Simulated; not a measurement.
# All-electron card of GeF$_{2}$

```
CELL_PARAMETERS angstrom
0.00000 2.77039 2.77039
2.77039 0.00000 2.77039
2.77039 2.77039 0.00000
ATOMIC_POSITIONS crystal
Ge 0.00000 0.00000 0.00000
F 0.25000 0.25000 0.25000
F 0.75000 0.75000 0.75000
```

Atoms are numbered in the order listed.

The cell was built from the fluorite type and relaxed in the same program, and has space group Fm-3m; it needn't be a known or the stable phase.

Methods: DFT, PBE, all-electron LAPW, scalar-relativistic; DFT, PBE, PAW with the program's default frozen-core files, scalar-relativistic.

For LAPW: a Γ-centred 11×11×11 k mesh, Fermi–Dirac smearing of 0.03 eV, basis error target 0.5 meV/atom, no spin polarisation. PAW takes a cutoff of 420 eV at this cell. The runs share mesh, smearing and spin set-up. Values come from LAPW unless marked.

```json
{
  "Löwdin charges (with 0.07 e of the cell spilling out of the atomic basis, so their sizes and signs hang on that basis)": "Ge1 1.00, F2 -0.47 e",
  "Volume per atom": "14.18 Å³",
  "Pressure at this cell": "0.2 kbar"
}
```

Problem. Predict this quantity. Smallest direct gap on the path.

Solution. 4.12 eV.

Problem. Bader charges (from the PAW run): what does the calculation give?

Solution. Ge1 +1.53, F2 -0.76 e.

Problem. Predict this quantity. Band gap.

Solution. 3.81 eV, indirect from L (0.5, 0.5, 0.5) to X (0.5, 0, 0.5).

Cost: of two timed runs behind this (inputs of 3 atoms), the shorter took 16 s of wall time and the longer 21 s, on one thread (processor not recorded). Launch command: `dft run input.yaml --threads 1 --pin off --max-ram 3072MiB --backend cpu --events-out ev --progress --plain --runs-dir out`. The program was a development build.
